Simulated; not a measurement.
# AgAu (P4/mmm): settings compared, part 2 of 2

Earlier steps stand in the parts before.

## 6. Relaxation of cell and atoms, PBEsol+D4

Contents of input.yaml:

```yaml
crystal:
  lattice:
    - [3.05738032, 0.0, 0.0]
    - [0.0, 3.05738032, 0.0]
    - [0.0, 0.0, 4.29529298]
  atoms:
    - { symbol: Ag, position: [0.0, 0.0, 0.0] }
    - { symbol: Au, position: [0.5, 0.5, 0.5] }
hamiltonian:
  xc: pbesol
  pseudopotentials: { kind: paw }
  dispersion: d4
kpoints:
  mp_grid: { grid: [9, 9, 6] }
scf:
  occupations: { method: fermi_dirac, width: 0.05 }
output:
  forces: true
  stress: true
  eigenvalues: true
relax:
  f_tol: 0.01
  max_steps: 40
  cell: { stress_tol: 0.05 }
```

Potentials or basis: built-in PAW.

Run with:

```sh
dft run input.yaml --threads 2 --pin off --max-ram 5632MiB --backend cpu --events-out ev --progress --plain --runs-dir out
```

The program printed:

```text
Warning: RAYON_NUM_THREADS=2 ignored (pool sized by the plan → 2); use --threads N
Engine: dft, x86_64-unknown-linux-gnu
Pseudopotentials: kind: paw
Pseudopotential: Ag, paw, valence charge 19, recommended cutoff 420 eV (normal), Ag.paw
Pseudopotential: Au, paw, valence charge 19, recommended cutoff 420 eV (normal), Au.paw
Functional definition: PBEsol
  exchange = pbesol_x
  correlation = pbesol_c
Crystal: 2 atoms, lattice volume = 40.151 Å³
Basis set: ecut = 420 eV, 783 PW (Γ), exchange–correlation on 48×48×60 points (8 copies of the dense FFT grid, shifted against one another)
Bands: 23, of which v1, the nominal top of the filled ones, is band 19 counted from 1 (18 counted from 0)
Symmetry: 16 space group operations
Space group: P4/mmm (ITA 123), of the structure as read, at distance tolerance 3.4e-5 Å
k-points: 60 of 486
Non-local potential: Ag, projectors of the file, l = 0: 3, l = 1: 2, l = 2: 2, l = 3: 1
Non-local potential: Au, projectors of the file, l = 0: 3, l = 1: 2, l = 2: 2, l = 3: 1
PAW form: soft (Blöchl's): semilocal exchange-correlation on the pseudo side does not see the compensation charge
PAW frozen core: Ag, regenerated for the run's functional, and the local potential with it (the file was generated under x = pbe(κ = 0.804, μ = 0.2195149727645171), c = pbe(β = 0.06672455060314922))
PAW frozen core: Au, regenerated for the run's functional, and the local potential with it (the file was generated under x = pbe(κ = 0.804, μ = 0.2195149727645171), c = pbe(β = 0.06672455060314922))
PAW one-centre angular grid: Ag, 590 points (default); XC on 64 Gauss nodes
PAW one-centre angular grid: Au, 590 points (default); XC on 64 Gauss nodes
Initial density: superposition of atomic densities (neutral atoms: chi_scale 0, normalization atom), corrected by the library's trained network
Initial wavefunctions: pseudopotential atomic-orbital guess
Functional: x = pbesol(κ = 0.804, μ = 0.12345679012345678), c = pbesol(β = 0.046)
SCF iter   1: F=—  HF=-20529.729859 eV  |F-HF|=—  |Δ(HF+E_count)|=         —  Δρ=8.42e-3  dr2=2.90e-2  ethr=1.77e-3  ⟨swp⟩=5.2  Hψ=5235  notcnv=0
preconditioner: auto → Kerker (q_TF=auto, 2.703 Å⁻¹)  [metal: Δε(μ)=0.048 eV  Ē_g=9.695 eV  σ=0.050 eV  W_gap=0.23  n_scr=14 (ndim 8)  ℏωp=27.5 eV  f_vac=0.000  D(μ)=0.98/eV (n_scr^D=6)]
SCF iter   2: F=—  HF=-20529.723133 eV  |F-HF|=—  |Δ(HF+E_count)|=   6.73e-3  Δρ=2.63e-3  dr2=3.05e-3  ethr=7.64e-5  ⟨swp⟩=2.5  Hψ=2687  notcnv=0  defer=2
SCF iter   3: F=—  HF=-20529.722300 eV  |F-HF|=—  |Δ(HF+E_count)|=   8.32e-4  Δρ=9.86e-4  dr2=3.29e-4  ethr=8.02e-6  ⟨swp⟩=2.4  Hψ=1889  notcnv=0  defer=2
SCF iter   4: F=—  HF=-20529.722246 eV  |F-HF|=—  |Δ(HF+E_count)|=   5.39e-5  Δρ=2.66e-4  dr2=3.67e-5  ethr=8.65e-7  ⟨swp⟩=2.4  Hψ=2226  notcnv=0  defer=2
SCF iter   5: F=—  HF=-20529.722255 eV  |F-HF|=—  |Δ(HF+E_count)|=   8.94e-6  Δρ=9.34e-5  dr2=5.37e-6  ethr=9.66e-8  ⟨swp⟩=1.6  Hψ=1706  notcnv=0  defer=2
SCF iter   6: F=—  HF=-20529.722255 eV  |F-HF|=—  |Δ(HF+E_count)|=   9.06e-7  Δρ=3.01e-5  dr2=5.35e-7  ethr=1.41e-8  ⟨swp⟩=2.3  Hψ=2015  notcnv=0  defer=2
SCF iter   7: F=-20529.722254 eV  HF=-20529.722254 eV  |F-HF|=2.31e-8  |Δ(HF+E_count)|=   1.22e-7  Δρ=8.87e-6  dr2=4.45e-8  ethr=2.63e-10  ⟨swp⟩=5.0  Hψ=5434  notcnv=0
SCF 1 converged in 7 iterations: F = -20529.722254 eV  dr2 = 4.45e-8
[... 70 lines left out ...]
SCF 6 converged in 6 iterations: F = -20530.246804 eV  dr2 = 1.90e-12
relax step   6: F+E_penalty+E_count = -20530.24680396 eV  Δ(F+E_penalty+E_count) = -1.300e-4 eV  max|allowed force component| = 9.762e-30 eV/Å  Δτ_max = 0.0000 Å  P = +0.003 GPa  Ω = 32.837 Å³  energy of the carried Pulay correction = +1.708e-3 eV  (6 SCF iters, dr2 threshold 1.84e-7 eV, accepted)
Basis set: ecut = 420 eV, 673 PW (Γ), exchange–correlation on 40×40×60 points (8 copies of the dense FFT grid, shifted against one another)
Initial wavefunctions: pseudopotential atomic-orbital guess (no wavefunctions were taken with the density)
iter 1 solved again at ethr=2.87e-8 eV; its pass at ethr=3.10e-3 eV (dr2=1.09e-5 eV) is discarded
SCF iter   1: F=—  HF=-20530.244923 eV  |F-HF|=—  |Δ(HF+E_count)|=         —  Δρ=4.42e-4  dr2=9.09e-6  ethr=2.87e-8  ⟨swp⟩=3.0  Hψ=8923  notcnv=0
preconditioner: auto → none  [insulator: Δε(μ)=0.186 eV  Ē_g=11.402 eV  σ=0.050 eV  W_gap=0.66  n_scr=14 (ndim 8)  ℏωp=30.4 eV  f_vac=0.000  D(μ)=0.57/eV (n_scr^D=2)  ε∞_Penn≈8.1]
SCF iter   2: F=—  HF=-20530.244948 eV  |F-HF|=—  |Δ(HF+E_count)|=   2.49e-5  Δρ=2.06e-4  dr2=1.90e-6  ethr=2.39e-8  ⟨swp⟩=2.3  Hψ=2549  notcnv=0
SCF iter   3: F=—  HF=-20530.244943 eV  |F-HF|=—  |Δ(HF+E_count)|=   5.14e-6  Δρ=4.26e-5  dr2=1.51e-7  ethr=5.00e-9  ⟨swp⟩=2.1  Hψ=2223  notcnv=0
SCF iter   4: F=—  HF=-20530.244943 eV  |F-HF|=—  |Δ(HF+E_count)|=   6.08e-8  Δρ=6.95e-6  dr2=3.84e-9  ethr=3.97e-10  ⟨swp⟩=2.0  Hψ=2450  notcnv=0
SCF iter   5: F=—  HF=-20530.244943 eV  |F-HF|=—  |Δ(HF+E_count)|=   4.19e-9  Δρ=1.31e-6  dr2=4.68e-10  ethr=1.01e-11  ⟨swp⟩=2.1  Hψ=2055  notcnv=0
SCF iter   6: F=-20530.244943 eV  HF=-20530.244943 eV  |F-HF|=3.64e-12  |Δ(HF+E_count)|=  1.53e-10  Δρ=6.81e-8  dr2=8.40e-13  ethr=1.00e-12  ⟨swp⟩=4.0  Hψ=6865  notcnv=0
SCF 7 converged in 6 iterations: F = -20530.244943 eV  dr2 = 8.40e-13
relax step   7: F+E_penalty+E_count = -20530.24494308 eV  Δ(F+E_penalty+E_count) = +1.861e-3 eV  max|allowed force component| = 1.292e-29 eV/Å  Δτ_max = 0.0000 Å  P = -0.003 GPa  Ω = 32.837 Å³  stress off target by 9.05e-3 GPa  SCF on the basis re-selected at this cell (its energy is not comparable with the rows above)  (6 SCF iters)
basis re-selected at this cell: Δ(F+E_penalty+E_count) = +1.861e-3 eV, ΔP = -0.006 GPa vs the last step (what re-selecting the basis moved, of the pressure what is left beyond the Pulay correction that the steps carried, after the strain that the cell walked since its last selection, with what the two solves' SCF thresholds leave and, on support functions, any second-order correction that the steps lacked; it is no measure of the basis error at this ecutwfc). The dense FFT grid was sized anew with the basis: this SCF ran on 20×20×30 points, the steps before it on 24×24×30, so part of this shift can come from that change (see relax.cell in the input reference). This SCF's stress stands 9.05e-3 GPa from its target on what of the cell is left free (relax.cell.stress_tol is 5.00e-2 GPa) and its largest allowed force component is 1.29e-29 eV/Å (relax.f_tol is 1.00e-2 eV/Å): within both
SCF converged after 6 iterations
Free energy (F): -20530.244943 eV
Harris-Foulkes:  -20530.244943 eV  (|F-HF|=3.64e-12)
Internal energy: -20530.240260 eV  (E = F + TS)
E sigma→0 (E₀):  -20530.242601 eV
Entropy (-TS):   -0.004683 eV (-2.342 meV/atom)
Fermi energy:    19.781730 eV
--- Per-component energies (eV) ---
  E_band       = -415.573351
  E_kinetic    = 1133.132606
  E_local      = -3785.373120  (includes V_loc(G=0)·N_el)
  E_nonlocal   = 159.788435
  E_hartree    = 1680.747000
  E_xc         = -411.075689
  E_vxc        = -510.065136  (∫ρ·V_xc dr)
  E_paw        = -13400.113892  (= ΣΔE_a)
  E_vpaw       = -774.551786  (= ΣTr[D̂ρ^β])
  E_aug_tail   = 0.001674  (compensation charges beyond the density's cutoff)
  E_ewald      = -5907.209326
  E_disp       = -0.770166  (pairwise vdW)
  E_core_change = 0.632218  (= ΣΔE_core)
  E_smearing   = -0.004683  (= −TS)
  E_closure    = 0.000000  (closes the sum)
  Σ components = -20530.244943   (vs F -20530.244943, Δ=0.00e0)
--- Forces (eV/Å), atoms counted from 1 ---
  atom   1  Ag    -0.00000000    -0.00000000     0.00000000
  atom   2  Au     0.00000000     0.00000000     0.00000000
  max |Σ_I F_I| component: 2.47e-29 eV/Å
--- Stress (GPa, compression-positive) ---
       -0.000555       0.000000       0.000000
        0.000000      -0.000555       0.000000
        0.000000       0.000000      -0.009054
  P = ⅓ Tr σ = -0.0034 GPa (-0.034 kbar)
--- Band table (eV; the first three rows and the last of 60) ---
  k-point 0: bands = ["-85.8574", "-72.1510", "-37.2671", "-37.1867", "-37.1867", "-35.6417", "-35.6100", "-35.6100", "10.4364", "12.7707", "12.9630", "14.7549", "14.9481", "14.9481", "16.1333", "16.2224", "17.4559", "17.6207", "17.6207", "20.6698", "26.0975", "30.4677", "30.4677"]
  k-point 1: bands = ["-85.8574", "-72.1510", "-37.2658", "-37.1865", "-37.1865", "-35.6437", "-35.6103", "-35.6103", "10.7228", "12.8952", "13.0653", "14.6183", "15.0756", "15.0756", "15.9845", "16.2635", "17.3803", "17.3803", "17.4067", "19.1406", "28.1112", "31.0526", "31.0526"]
  k-point 2: bands = ["-85.8574", "-72.1510", "-37.2633", "-37.1860", "-37.1860", "-35.6477", "-35.6108", "-35.6108", "11.4762", "13.1794", "13.3506", "14.2655", "15.4361", "15.4361", "15.6522", "16.3581", "16.8076", "16.8076", "16.9092", "17.2957", "31.7951", "32.6278", "32.6278"]
  k-point 59: bands = ["-85.8470", "-72.1359", "-37.3142", "-37.3138", "-37.2372", "-35.7082", "-35.7081", "-35.6299", "13.6392", "13.8313", "14.4159", "14.4550", "14.4935", "14.5137", "15.9739", "16.4193", "17.0393", "18.0698", "23.4907", "24.8695", "25.7993", "26.6738", "26.6893"]
--- Relaxed structure (6 steps of the walk, 6 accepted, 1 SCFs on fresh bases) ---
  F+E_penalty+E_count = -20530.24494308 eV   max|allowed force component| = 1.292e-29 eV/Å   (the final SCF, on the basis selected at the relaxed cell)
  cell:  # Å, volume = 32.8372 Å³
    - [2.830898460719339, -2.4504221404553043e-33, 0.0]
    - [-2.4504221404553043e-33, 2.830898460719339, 0.0]
    - [0.0, 0.0, 4.097489103667687]
  atoms:
    - { symbol: Ag, position: [-6.496134099369545e-35, 8.236092143148846e-84, 0.0] }
    - { symbol: Au, position: [0.5, 0.5, 0.49999999999999994] }
```

Run time: 24 s. Hardware: 2 threads of Intel Xeon at 2.70GHz, shared host; peak memory 0.41 GiB.

Results:

| Property | Result |
| --- | --- |
| Free energy | -20530.2449 eV |
| Relaxed volume | 16.42 Å³/atom |
| Relaxed cell | a = 2.831 Å, b = 2.831 Å, c = 4.097 Å, α = 90.00°, β = 90.00°, γ = 90.00° |
| Space group after relaxing (to 0.05 Å) | P4/mmm (No. 123) |
| Energy gained by relaxing | 261.3 meV/atom |
| Ionic steps | 7 |
| Pressure after relaxing | 0.0 GPa |
| Band gap on the k mesh | none (metal or under the smearing width) |

The path:
```csv
step,energy change (eV),largest force (eV/Å),volume (Å³)
1,0.0000,0.0000,40.15
2,-0.4744,0.0000,34.69
3,-0.4976,0.0000,31.56
4,-0.5241,0.0000,32.83
5,-0.5244,0.0000,32.83
6,-0.5245,0.0000,32.84
7,-0.5227,0.0000,32.84
```

Final structure:
```
Ag Au
1.0
     2.83090    0.00000    0.00000
     0.00000    2.83090    0.00000
     0.00000    0.00000    4.09749
Ag Au
1 1
Direct
  0.00000 0.00000 0.00000
  0.50000 0.50000 0.50000
```

Caveat: the volume moved by over 15 %; the plane-wave basis is chosen anew once the cell has moved, so the energies of steps on either side of that aren't comparable; pairwise dispersion overbinds metals, which lowers pressure and volume; the PAW data sets come from PBE, with cores solved anew for the run's functional, which leaves a small shift of forces and pressure. Spin-orbit coupling is left out, which matters for the levels of Au.

## 7. Overview

| task | level | cell | k mesh | cutoff (eV) | smearing | mesh quality | gap on the mesh (eV) | pressure (GPa) | relaxed volume (Å³/atom) |
| --- | --- | --- | --- | --- | --- | --- | --- | --- | --- |
| single point | r2SCAN0 | as given | 5 × 5 × 3 | 500 | fermi-dirac 0.05 eV | coarse | none | -11.7 | - |
| single point | r2SCANh | as given | 5 × 5 × 3 | 500 | fermi-dirac 0.05 eV | coarse | none | -11.9 | - |
| relaxation of cell and atoms | BLYP | relaxed | 9 × 9 × 6 | 420 | fermi-dirac 0.05 eV | not flagged | none | 0.0 | 19.30 |
| single point | PBE | as given | 9 × 9 × 6 | 420 | gaussian 0.012 eV | not flagged | none | -9.5 | - |
| relaxation of cell and atoms | PBEsol+D4 | relaxed | 9 × 9 × 6 | 420 | fermi-dirac 0.05 eV | not flagged | none | 0.0 | 16.42 |

Alike in all rows: potentials or basis built-in PAW; no spin polarisation.

Caveats: some runs use coarse meshes; the PAW data sets come from PBE, with cores solved anew for the run's functional, which leaves a small shift of forces and pressure (some runs); the thresholds are loose for stress (some runs); the plane-wave basis is chosen anew once the cell has moved, so the energies of steps on either side of that aren't comparable (some runs); the volume moved by over 15 % (some runs); pairwise dispersion overbinds metals, which lowers pressure and volume (some runs).

Total energies depend on the potentials used, so only differences within one code and one set of settings carry meaning.
